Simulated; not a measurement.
An input:

```yaml
crystal:
  lattice:
    - [-4.7435166747, 4.7356046585, 2.5450950233]
    - [4.7356046585, -4.7435166747, 2.5450950233]
    - [4.7460994382, 4.7460994382, -2.5595858954]
  atoms:
    - { symbol: Hg, position: [0.9998496824, 0.0001503176, 0.0] }
    - { symbol: Hg, position: [0.7501503176, 0.2498496824, 0.5] }
hamiltonian:
  xc: revpbe
  pseudopotentials:
    kind: paw
    paw:
      Hg: "pseudopotentials/Hg.paw"
basis:
  ecutwfc: 420
  fft_grid_basis: typed
kpoints:
  mp_grid: { grid: [8, 8, 6], shift: [0, 0, 0] }
magnetization:
  spin_polarized: false
scf:
  occupations: { method: fermi_dirac, width: 0.1 }
  lower_state_search: "off"
output:
  stress: true
```

Output

```
Engine: dft, aarch64-unknown-linux-gnu
Pseudopotentials: kind: paw
Pseudopotential: Hg, paw, valence charge 20, recommended cutoff 420 eV (normal) 
Functional definition: revPBE
  parameter kappa = 1.245
  parameter beta = 0.06672455060314922
  exchange = pbe_x(kappa = kappa, mu = beta*pi^2/3)
  correlation = pbe_c(beta = beta)
Crystal: 2 atoms, lattice volume = 228.810 Å³
Basis set: ecut = 420 eV, 4433 PW (Γ)
Bands: 24, of which v1, the nominal top of the filled ones, is band 20 counted from 1 (19 counted from 0)
Symmetry: 4 space group operations
Space group: C2/c (ITA 15), of the structure as read, at distance tolerance 6.1e-5 Å
k-points: 114 of 384
Non-local potential: Hg, projectors of the file, l = 0: 3, l = 1: 2, l = 2: 2, l = 3: 1
PAW form: soft (Blöchl's): semilocal exchange-correlation on the pseudo side does not see the compensation charge
PAW frozen core: Hg, regenerated for the run's functional, and the local potential with it (the file was generated under x = pbe(κ = 0.804, μ = 0.2195149727645171), c = pbe(β = 0.06672455060314922))
PAW one-centre angular grid: Hg, 590 points (default); XC on 64 Gauss nodes
Initial density: superposition of atomic densities (neutral atoms: chi_scale 0, normalization atom), corrected by the library's trained network
Initial wavefunctions: pseudopotential atomic-orbital guess
Functional: x = revpbe(κ = 1.245, μ = 0.2195149727645171), c = pbe(β = 0.06672455060314922)
SCF iter   1: F=—  HF=-27648.072892 eV  |F-HF|=—  |Δ(HF+E_count)|=         —  Δρ=8.73e-4  dr2=3.58e-3  ethr=1.77e-3  ⟨swp⟩=5.3  Hψ=11415  notcnv=0
SCF iter   2: F=—  HF=-27648.072590 eV  |F-HF|=—  |Δ(HF+E_count)|=   3.02e-4  Δρ=3.23e-4  dr2=5.32e-4  ethr=8.94e-6  ⟨swp⟩=2.1  Hψ=5001  notcnv=0
SCF iter   3: F=—  HF=-27648.072529 eV  |F-HF|=—  |Δ(HF+E_count)|=   6.04e-5  Δρ=1.34e-4  dr2=9.57e-5  ethr=1.33e-6  ⟨swp⟩=3.0  Hψ=4054  notcnv=0
SCF iter   4: F=—  HF=-27648.072545 eV  |F-HF|=—  |Δ(HF+E_count)|=   1.52e-5  Δρ=3.58e-5  dr2=4.02e-6  ethr=2.39e-7  ⟨swp⟩=2.0  Hψ=4104  notcnv=0
SCF iter   5: F=—  HF=-27648.072541 eV  |F-HF|=—  |Δ(HF+E_count)|=   3.40e-6  Δρ=8.38e-6  dr2=1.66e-7  ethr=1.00e-8  ⟨swp⟩=2.0  Hψ=4104  notcnv=0
SCF iter   6: F=-27648.072541 eV  HF=-27648.072541 eV  |F-HF|=1.71e-8  |Δ(HF+E_count)|=   4.73e-7  Δρ=1.62e-6  dr2=9.68e-9  ethr=2.50e-10  ⟨swp⟩=4.6  Hψ=9199  notcnv=0
SCF 1 converged in 6 iterations: F = -27648.072541 eV  dr2 = 9.68e-9
SCF converged after 6 iterations
Free energy (F): -27648.072541 eV
Harris-Foulkes:  -27648.072541 eV  (|F-HF|=1.71e-8)
Internal energy: -27648.072541 eV  (E = F + TS)
E sigma→0 (E₀):  -27648.072541 eV
Fermi energy:    -0.316034 eV
--- Per-component energies (eV) ---
  E_band       = -1335.426388
  E_kinetic    = 1211.749719
  E_local      = -9240.605671  (includes V_loc(G=0)·N_el)
  E_nonlocal   = 145.109652
  E_hartree    = 3981.545288
  E_xc         = -440.732531
  E_vxc        = -522.313056  (∫ρ·V_xc dr)
  E_paw        = -19913.907099  (= ΣΔE_a)
  E_vpaw       = -892.467503  (= ΣTr[D̂ρ^β])
  E_aug_tail   = 0.001884  (compensation charges beyond the density's cutoff)
  E_ewald      = -3391.150146
  E_core_change = -0.083637  (= ΣΔE_core)
  E_smearing   = -0.000000  (= −TS)
  E_closure    = 0.000000  (closes the sum)
  Σ components = -27648.072541   (vs F -27648.072541, Δ=0.00e0)
--- Stress (GPa, compression-positive) ---
        0.042480       0.000009      -0.000038
        0.000009       0.042480      -0.000038
       -0.000038      -0.000038       0.040092
  P = ⅓ Tr σ = 0.0417 GPa (0.417 kbar)
```

Time and hardware: the revPBE equation of state behind this (2 atoms in its input) needed 9.8 s (wall time) on 2 threads of Arm Neoverse V1. The host was shared with other jobs. The program was a development build.
